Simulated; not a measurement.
Input and command of a calculation (plane waves; scalar-relativistic PAW potentials unless the input names others):

```yaml
crystal:
  lattice:
    - [3.6908684909, 2.1309239168, 7.0545126807]
    - [-3.6908684909, 2.1309239168, 7.0545126807]
    - [0.0, -4.2618478335, 7.0545126807]
  atoms:
    - { symbol: Ca, position: [0.5646770908, 0.9353229092, 0.25] }
    - { symbol: Ca, position: [0.25, 0.5646770908, 0.9353229092] }
    - { symbol: Ca, position: [0.9353229092, 0.25, 0.5646770908] }
    - { symbol: Ca, position: [0.4353229092, 0.0646770908, 0.75] }
    - { symbol: Ca, position: [0.75, 0.4353229092, 0.0646770908] }
    - { symbol: Ca, position: [0.0646770908, 0.75, 0.4353229092] }
    - { symbol: Sb, position: [0.0, 0.0, 0.0] }
    - { symbol: Sb, position: [0.5, 0.5, 0.5] }
basis:
  ecutwfc: 420
kpoints:
  mp_grid: { grid: [6, 6, 6], shift: [0.5, 0.5, 0.5] }
hamiltonian:
  xc: pbe
scf:
  occupations: { method: gaussian, width: 0.1 }
output:
  forces: true
  eigenvalues: true
  stress: true
```

```bash
dft run input.yaml --threads 1 --pin off --max-ram 2560MiB --backend cpu --events-out ev --progress --plain --runs-dir out
```

Abridged log:
```
Pseudopotentials: kind: paw
Pseudopotential: Ca, paw, valence charge 10, recommended cutoff 420 eV (normal)
Pseudopotential: Sb, paw, valence charge 15, recommended cutoff 420 eV (normal)
Functional definition: PBE
Crystal: 8 atoms, lattice volume = 332.901 Å³
Basis set: ecut = 420 eV, 6521 PW (Γ), exchange–correlation on 120×120×120 points (8 copies of the dense FFT grid, shifted against one another)
Bands: 54, of which v1, the nominal top of the filled ones, is band 45 counted from 1 (44 counted from 0)
Symmetry: 12 space group operations
Space group: R-3c (ITA 167), of the structure as read, at distance tolerance 6.9e-5 Å
k-points: 28 of 216
Initial density: superposition of atomic densities (neutral atoms: chi_scale 0, normalization atom), corrected by the library's trained network
Initial wavefunctions: pseudopotential atomic-orbital guess
Functional: x = pbe(κ = 0.804, μ = 0.21951497), c = pbe(β = 0.06672455)
SCF iter   1: F=—  HF=-23873.631751 eV  |F-HF|=—  |Δ(HF+E_count)|=         —  Δρ=2.36e-3  dr2=4.83e-2  ethr=1.77e-3  ⟨swp⟩=12.6  Hψ=7591  notcnv=0
SCF iter   2: F=—  HF=-23873.631758 eV  |F-HF|=—  |Δ(HF+E_count)|=   6.33e-6  Δρ=1.63e-3  dr2=2.69e-2  ethr=5.37e-5  ⟨swp⟩=2.1  Hψ=1902  notcnv=0  defer=2
SCF iter   3: F=—  HF=-23873.627676 eV  |F-HF|=—  |Δ(HF+E_count)|=   4.08e-3  Δρ=4.73e-4  dr2=2.71e-3  ethr=2.99e-5  ⟨swp⟩=2.0  Hψ=1563  notcnv=0  defer=2
SCF iter   4: F=—  HF=-23873.627151 eV  |F-HF|=—  |Δ(HF+E_count)|=   5.25e-4  Δρ=1.62e-4  dr2=1.53e-4  ethr=3.01e-6  ⟨swp⟩=2.0  Hψ=1688  notcnv=0  defer=2
SCF iter   5: F=—  HF=-23873.627184 eV  |F-HF|=—  |Δ(HF+E_count)|=   3.32e-5  Δρ=5.53e-5  dr2=2.10e-5  ethr=1.70e-7  ⟨swp⟩=2.0  Hψ=1724  notcnv=0  defer=2
SCF iter   6: F=—  HF=-23873.627214 eV  |F-HF|=—  |Δ(HF+E_count)|=   3.00e-5  Δρ=1.37e-5  dr2=1.07e-6  ethr=2.33e-8  ⟨swp⟩=2.0  Hψ=1799  notcnv=0  defer=13
SCF iter   7: F=-23873.627214 eV  HF=-23873.627214 eV  |F-HF|=1.45e-8  |Δ(HF+E_count)|=   8.30e-8  Δρ=2.64e-6  dr2=2.74e-8  ethr=1.11e-10  ⟨swp⟩=12.1  Hψ=7924  notcnv=0
SCF 1 converged in 7 iterations: F = -23873.627214 eV  dr2 = 2.74e-8
SCF converged after 7 iterations
Free energy (F): -23873.627214 eV
Harris-Foulkes:  -23873.627214 eV  (|F-HF|=1.45e-8)
Internal energy: -23873.571682 eV  (E = F + TS)
E sigma→0 (E₀):  -23873.599448 eV
Entropy (-TS):   -0.055532 eV (-6.941 meV/atom)
Fermi energy:    5.457096 eV
--- Forces (eV/Å), atoms counted from 1 ---
  atom   1  Ca    -0.00393860     0.00000000     0.00000000
  atom   2  Ca     0.00196930    -0.00341093     0.00000000
  atom   3  Ca     0.00196930     0.00341093     0.00000000
  atom   4  Ca     0.00393860     0.00000000     0.00000000
  atom   5  Ca    -0.00196930     0.00341093     0.00000000
  atom   6  Ca    -0.00196930    -0.00341093     0.00000000
  atom   7  Sb     0.00000000     0.00000000     0.00000000
  atom   8  Sb     0.00000000     0.00000000     0.00000000
--- Stress (GPa, compression-positive) ---
       -0.011325       0.000000       0.000000
        0.000000      -0.011325       0.000000
        0.000000       0.000000       0.039834
  P = ⅓ Tr σ = 0.0057 GPa (0.057 kbar)
```

Apart from outputs, empty bands and the relaxation, which only the reference makes, the input differs from a reference run on usual settings in kpoints.mp_grid.shift: not typed → [0.5, 0.5, 0.5]. The reference, at the same geometry, ended its own course with pressure 0.01 GPa, largest force 0.004 eV/Å, no gap on the mesh. This run converged in 7 SCF iterations with an energy at zero smearing 0.12 meV/atom above the reference's, pressure 0.01 GPa, largest force 0.004 eV/Å, no gap on the mesh.

Time: 15 s on 1 thread of Intel(R) Xeon(R) 6975P-C (Granite Rapids), on a shared host, peak memory 0.8 GiB.